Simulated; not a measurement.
# LiCrO2: two electronic states of one cell

An SCF can end in more than one state. Here LiCrO2, a borrowed structure type, volume estimated, is run from each state found earlier: which lies lowest, and what else changes?

Method: DFT, r2SCAN, with U_eff = 4.62 eV on Cr d, plane waves, PAW.

**1. The cell**

It takes space group R-3m (No. 166, trigonal). Conventional cell: a = 2.779 Å, b = 2.779 Å, c = 13.808 Å, α = 90.00°, β = 90.00°, γ = 120.00°. O (site symmetry 3m) has 3 Cr at 1.91 Å and 3 Li at 2.04 Å as nearest neighbours. Cr (site symmetry -3m) is surrounded by 6 O at 1.91 Å. Around Li (site symmetry -3m) lie 6 O at 2.04 Å.

As a file:

```
CELL_PARAMETERS angstrom
5.55772 0.00000 0.00000
-1.38943 0.80219 4.60264
1.38943 -2.40656 0.00000
ATOMIC_POSITIONS crystal
O 0.12085 0.72510 0.24170
O 0.62085 0.72510 0.24170
O 0.37915 0.27490 0.75830
O 0.87915 0.27490 0.75830
Cr 0.25000 0.50000 0.50000
Cr 0.75000 0.50000 0.50000
Li 0.00000 0.00000 0.00000
Li 0.50000 0.00000 0.00000
```

The states: A, Cr5 up, Cr6 up (collinear spin); B, Cr5 up, Cr6 down (collinear spin). Each run reads its own saved solution as saved_state.

**2. Run from state A**

Input file input.yaml:

```yaml
crystal:
  lattice:
    - [5.557718, 0.0, 0.0]
    - [-1.38943, 0.802188, 4.602638]
    - [1.38943, -2.406563, 0.0]
  atoms:
    - { symbol: O, position: [0.12085, 0.7251, 0.2417], spin: 0.0 }
    - { symbol: O, position: [0.62085, 0.7251, 0.2417], spin: 0.0 }
    - { symbol: O, position: [0.37915, 0.2749, 0.7583], spin: 0.0 }
    - { symbol: O, position: [0.87915, 0.2749, 0.7583], spin: 0.0 }
    - { symbol: Cr, position: [0.25, 0.5, 0.5], spin: 3.0 }
    - { symbol: Cr, position: [0.75, 0.5, 0.5], spin: 3.0 }
    - { symbol: Li, position: [0.0, 0.0, 0.0], spin: 0.0 }
    - { symbol: Li, position: [0.5, 0.0, 0.0], spin: 0.0 }
  symmetry: { detect: false, time_reversal: true }
kpoints:
  mp_grid: { grid: [7, 7, 7], shift: [0, 0, 0] }
magnetization:
  spin_polarized: true
scf:
  occupations: { method: fermi_dirac, width: 0.0711 }
  lower_state_search: "off"
  max_iter: 200
hamiltonian:
  pseudopotentials: { kind: paw }
  xc: r2scan
  hubbard:
    projectors: all-electron-ortho-atomic
    sites: [{ species: Cr, l: d, u_eff: 4.62 }]
basis:
  ecutwfc: 500
  fft_grid_basis: typed
output:
  forces: true
  stress: true
  eigenvalues: true
  bader: true
  populations: true
  elf: true
  write_potential: true
  volumetric_format: npy
  dos:
    e_range: [-12, 8]
    de: 0.05
    projected: { site_lists: { Cr: [Cr], Li: [Li], O: [O] } }
checkpoint:
  read: saved_state
```

Standard output, shortened:

```text
Warning: RAYON_NUM_THREADS=1 ignored (pool sized by the plan → 1); use --threads N
O: projections on atomic orbitals take those of the free atom [He] 2s2 2p4, of charge +0.00 (hamiltonian.pseudopotentials.projection_atoms); the dataset's partial waves leave at most 1.9e-8 of an orbital's norm unspanned inside its sphere
Cr: projections on atomic orbitals take those of the free atom [Ne] 3s2 3p6 3d5 4s1, of charge +0.00 (hamiltonian.pseudopotentials.projection_atoms); the dataset's partial waves leave at most 7.0e-7 of an orbital's norm unspanned inside its sphere
Li: projections on atomic orbitals take those of the free atom 1s2 2s1, of charge +0.00 (hamiltonian.pseudopotentials.projection_atoms); the dataset's partial waves leave at most 8.9e-11 of an orbital's norm unspanned inside its sphere
[...]
Pseudopotentials: kind: paw
Pseudopotential: O, paw, valence charge 6, recommended cutoff 500 eV (meta_gga), O.paw
Pseudopotential: Cr, paw, valence charge 14, recommended cutoff 500 eV (meta_gga), Cr.paw
Pseudopotential: Li, paw, valence charge 3, recommended cutoff 500 eV (meta_gga), Li.paw
Functional definition: r2SCAN
[...]
Crystal: 8 atoms, lattice volume = 61.560 Å³
Basis set: ecut = 500 eV, 1573 PW (Γ), exchange–correlation on 180×144×96 points (64 copies of the dense FFT grid, shifted against one another)
Bands: 40, of which v1, the nominal top of the filled ones, is band 29 counted from 1 (28 counted from 0)
[...]
--- Forces (eV/Å), atoms counted from 1 ---
  atom   1  O      0.00003178     0.00001594     1.90133302
  atom   2  O      0.00003148     0.00001560     1.90133350
  atom   3  O     -0.00003149    -0.00001561    -1.90133351
  atom   4  O     -0.00003179    -0.00001596    -1.90133302
  atom   5  Cr    -0.00000036     0.00000039     0.00000036
  atom   6  Cr     0.00000035    -0.00000034    -0.00000028
  atom   7  Li    -0.00000001    -0.00000000    -0.00000002
  atom   8  Li    -0.00000000     0.00000000    -0.00000002
[...]
--- Stress (GPa, compression-positive) ---
       44.450143      -0.000729       0.000304
       -0.000625      44.450916       0.000025
        0.000205       0.000064      31.063074
  P = ⅓ Tr σ = 39.9880 GPa (399.880 kbar)
--- Band table (eV; the first three rows and the last of 344) ---
[...]
Occupation matrices written to <dir>
--- Löwdin populations: 8 sites ---
  site symbol       q [e]    m [muB]
     0      O      6.9401     0.0410
     1      O      6.9401     0.0410
     2      O      6.9401     0.0410
     3      O      6.9401     0.0410
     4     Cr     12.6954     2.8747
     5     Cr     12.6954     2.8747
     6     Li      2.2572     0.0154
     7     Li      2.2572     0.0154
  spilling = 0.005768 (of n_electrons = 58.000000)
--- Bader charges: 8 sites ---
  site symbol  charge [e]  shift [e]    m [muB]
     0      O     -1.3834     0.0023     0.1045
     1      O     -1.3834     0.0023     0.1045
     2      O     -1.3833     0.0023     0.1045
     3      O     -1.3833     0.0023     0.1045
     4     Cr      1.8708     0.0036     2.7919
     5     Cr      1.8708     0.0036     2.7919
     6     Li      0.8959     0.0010    -0.0008
     7     Li      0.8959     0.0010    -0.0008
  estimated error of the sums over rays = 2.7e-4 e
```

Run time: 8.1 min. Hardware: 1 thread of an x86-64 CPU, shared host; peak memory 1.3 GiB.

**3. State A: levels and charges**

Counts of states in windows (eV from the Fermi level; tetrahedra), total and projected:

| from | to | total | up | down | Cr d | O p |
| --- | --- | --- | --- | --- | --- | --- |
| -11.0 | -10.0 | 0.12 | 0.12 | 0.00 | 0.06 | 0.06 |
| -10.0 | -9.0 | 1.71 | 1.71 | 0.00 | 0.88 | 0.76 |
| -9.0 | -8.0 | 1.85 | 1.70 | 0.15 | 0.73 | 1.03 |
| -8.0 | -7.0 | 4.97 | 2.08 | 2.89 | 1.18 | 3.48 |
| -7.0 | -6.0 | 4.38 | 2.28 | 2.10 | 1.00 | 3.20 |
| -6.0 | -5.0 | 5.72 | 2.43 | 3.30 | 1.14 | 4.40 |
| -5.0 | -4.0 | 4.80 | 2.05 | 2.75 | 0.63 | 3.99 |
| -4.0 | -3.0 | 4.10 | 3.30 | 0.80 | 1.56 | 2.39 |
| -3.0 | -2.0 | 2.34 | 2.34 | 0.00 | 0.96 | 1.27 |
| -2.0 | -1.0 | 0.00 | 0.00 | 0.00 | 0.00 | 0.00 |
| -1.0 | 0.0 | 0.00 | 0.00 | 0.00 | 0.00 | 0.00 |
| 0.0 | 1.0 | 0.00 | 0.00 | 0.00 | 0.00 | 0.00 |
| 1.0 | 2.0 | 0.00 | 0.00 | 0.00 | 0.00 | 0.00 |
| 2.0 | 3.0 | 2.38 | 1.53 | 0.85 | 1.79 | 0.39 |
| 3.0 | 4.0 | 4.51 | 2.47 | 2.04 | 3.48 | 0.77 |
| 4.0 | 5.0 | 5.46 | 0.00 | 5.46 | 4.46 | 0.68 |
| 5.0 | 6.0 | 1.65 | 0.00 | 1.65 | 1.29 | 0.25 |

On the mesh the valence top lies at -2.24 eV and the conduction bottom at 2.16 eV on this scale.

Gathered by element (positive charge: electrons given up): Löwdin charges also hold the electrons that the projection spills.

| element | atoms | Bader charge (e) | Bader volume (Å³) | Löwdin charge (e) | Bader moment, size (μB) |
| --- | --- | --- | --- | --- | --- |
| O | 4 | -1.38 | 10.8 | -0.94 | 0.10 |
| Cr | 2 | +1.87 | 6.6 | +1.30 | 2.79 |
| Li | 2 | +0.90 | 2.6 | +0.74 | 0.00 |

The Löwdin projection spills 0.6 % of the electrons and depends on the orbitals chosen; where it disagrees with Bader's partition, neither is an observable.

Eigenvalues of the corrected shells' occupation matrices:

| atom | shell | spin | eigenvalues |
| --- | --- | --- | --- |
| Cr5 | d | up | 0.31 0.31 0.99 0.99 0.99 |
| Cr5 | d | down | 0.09 0.09 0.09 0.24 0.24 |
| Cr6 | d | up | 0.31 0.31 0.99 0.99 0.99 |
| Cr6 | d | down | 0.09 0.09 0.09 0.24 0.24 |

The main site moments: Cr5 up, Cr6 up.

**4. State B: the run**

Changes to input.yaml since step 2:

```diff
@@ -11,3 +11,3 @@
     - { symbol: Cr, position: [0.25, 0.5, 0.5], spin: 3.0 }
-    - { symbol: Cr, position: [0.75, 0.5, 0.5], spin: 3.0 }
+    - { symbol: Cr, position: [0.75, 0.5, 0.5], spin: -3.0 }
     - { symbol: Li, position: [0.0, 0.0, 0.0], spin: 0.0 }
@@ -17,2 +17,15 @@
   mp_grid: { grid: [7, 7, 7], shift: [0, 0, 0] }
+  band_path:
+    path:
+      - [0.0, 0.0, 0.0]
+      - [0.0, 0.5, 0.0]
+      - [1.2523291, 0.18691766, 0.31308241]
+      - [1.37383524, -0.18691773, 0.37383549]
+      - [0.99999989, -3.0e-08, 7.0e-08]
+      - [0.0, 0.0, 0.0]
+      - [1.37383524, -0.34345888, 0.34345896]
+      - [1.31308217, -4.0e-08, 0.34345895]
+      - [0.99999989, -2.0e-08, 0.50000009]
+      - [0.0, 0.0, 0.0]
+    npoints: 6
 magnetization:
```

Standard output, shortened:

```text
Warning: RAYON_NUM_THREADS=1 ignored (pool sized by the plan → 1); use --threads N
O: projections on atomic orbitals take those of the free atom [He] 2s2 2p4, of charge +0.00 (hamiltonian.pseudopotentials.projection_atoms); the dataset's partial waves leave at most 1.9e-8 of an orbital's norm unspanned inside its sphere
Cr: projections on atomic orbitals take those of the free atom [Ne] 3s2 3p6 3d5 4s1, of charge +0.00 (hamiltonian.pseudopotentials.projection_atoms); the dataset's partial waves leave at most 7.0e-7 of an orbital's norm unspanned inside its sphere
Li: projections on atomic orbitals take those of the free atom 1s2 2s1, of charge +0.00 (hamiltonian.pseudopotentials.projection_atoms); the dataset's partial waves leave at most 8.9e-11 of an orbital's norm unspanned inside its sphere
[...]
[... 2 set-up lines as earlier in the session ...]
[...]
        0.740761       0.427360      32.760813
  P = ⅓ Tr σ = 38.9142 GPa (389.142 kbar)
--- Band table (eV; the first three rows and the last of 344) ---
[...]
Occupation matrices written to <dir>
--- Löwdin populations: 8 sites ---
  site symbol       q [e]    m [muB]
     0      O      6.9391     0.0152
     1      O      6.9391    -0.0152
     2      O      6.9391     0.0152
     3      O      6.9391    -0.0152
     4     Cr     12.6969     2.8209
     5     Cr     12.6969    -2.8209
     6     Li      2.2573    -0.0000
     7     Li      2.2573    -0.0000
  spilling = 0.005785 (of n_electrons = 58.000000)
--- Bader charges: 8 sites ---
  site symbol  charge [e]  shift [e]    m [muB]
     0      O     -1.3848     0.0023     0.0357
     1      O     -1.3848     0.0023    -0.0357
     2      O     -1.3848     0.0023     0.0357
     3      O     -1.3848     0.0023    -0.0357
     4     Cr      1.8734     0.0036     2.7537
     5     Cr      1.8734     0.0036    -2.7537
     6     Li      0.8961     0.0010     0.0000
     7     Li      0.8961     0.0010     0.0000
  estimated error of the sums over rays = 2.8e-4 e
```

Run time: 9.4 min. Hardware: 1 thread of an x86-64 CPU, shared host; peak memory 1.3 GiB.

**5. What state B looks like**

States per cell by energy window, from dos.tsv and pdos.tsv (tetrahedra; eV from the Fermi level):

| from | to | total | up | down | Cr d | O p |
| --- | --- | --- | --- | --- | --- | --- |
| -10.0 | -9.0 | 1.16 | 0.58 | 0.58 | 0.55 | 0.56 |
| -9.0 | -8.0 | 3.00 | 1.50 | 1.50 | 1.32 | 1.54 |
| -8.0 | -7.0 | 4.29 | 2.15 | 2.15 | 1.05 | 2.98 |
| -7.0 | -6.0 | 4.86 | 2.42 | 2.42 | 1.15 | 3.50 |
| -6.0 | -5.0 | 5.38 | 2.69 | 2.69 | 0.94 | 4.23 |
| -5.0 | -4.0 | 4.77 | 2.39 | 2.39 | 0.52 | 4.09 |
| -4.0 | -3.0 | 4.81 | 2.41 | 2.41 | 1.95 | 2.67 |
| -3.0 | -2.0 | 1.73 | 0.87 | 0.87 | 0.67 | 0.99 |
| -2.0 | -1.0 | 0.00 | 0.00 | 0.00 | 0.00 | 0.00 |
| -1.0 | 0.0 | 0.00 | 0.00 | 0.00 | 0.00 | 0.00 |
| 0.0 | 1.0 | 0.00 | 0.00 | 0.00 | 0.00 | 0.00 |
| 1.0 | 2.0 | 0.00 | 0.00 | 0.00 | 0.00 | 0.00 |
| 2.0 | 3.0 | 2.28 | 1.14 | 1.14 | 1.72 | 0.35 |
| 3.0 | 4.0 | 4.61 | 2.30 | 2.30 | 3.63 | 0.74 |
| 4.0 | 5.0 | 6.91 | 3.46 | 3.46 | 5.50 | 0.95 |
| 5.0 | 6.0 | 0.21 | 0.10 | 0.10 | 0.16 | 0.04 |

On the mesh the valence top lies at -2.42 eV and the conduction bottom at 2.50 eV on this scale.

Gathered by element (positive charge: electrons given up): Löwdin charges also hold the electrons that the projection spills.

| element | atoms | Bader charge (e) | Bader volume (Å³) | Löwdin charge (e) | Bader moment, size (μB) |
| --- | --- | --- | --- | --- | --- |
| O | 4 | -1.38 | 10.8 | -0.94 | 0.04 |
| Cr | 2 | +1.87 | 6.6 | +1.30 | 2.75 |
| Li | 2 | +0.90 | 2.6 | +0.74 | 0.00 |

Löwdin charges rest on a small set of atomic orbitals that misses 0.6 % of the electrons, so they need not add up to the cell's charge and can differ from Bader's even in sign.

Occupation eigenvalues of the Hubbard shells:

| atom | shell | spin | eigenvalues |
| --- | --- | --- | --- |
| Cr5 | d | up | 0.30 0.31 0.99 0.99 0.99 |
| Cr5 | d | down | 0.09 0.09 0.09 0.24 0.25 |
| Cr6 | d | up | 0.09 0.09 0.09 0.24 0.25 |
| Cr6 | d | down | 0.30 0.31 0.99 0.99 0.99 |

The main site moments: Cr5 up, Cr6 down.

**6. Results**

| state | free energy (meV/atom) | largest site moment (μB) | size of the net moment (μB/cell) | gap (eV) | pressure (GPa) | largest force (eV/Å) | SCF cycles |
| --- | --- | --- | --- | --- | --- | --- | --- |
| A | 8.8 | 2.39 | 6.00 | 4.40 | 40.0 | 1.90 | 8 |
| B | 0.0 | 2.36 | 0.00 | 4.93 | 38.9 | 2.06 | 8 |

**Reading.** State B lies lowest, 8.8 meV per atom under state A. The atoms are far from rest (forces to 2.1 eV/Å), so order and character hold for this geometry alone. Gaps that take in a band path and gaps read on the mesh alone aren't sampled alike. At the same volume their pressures differ by 1.1 GPa. Every run converged, so convergence alone does not show that a state is the lowest.
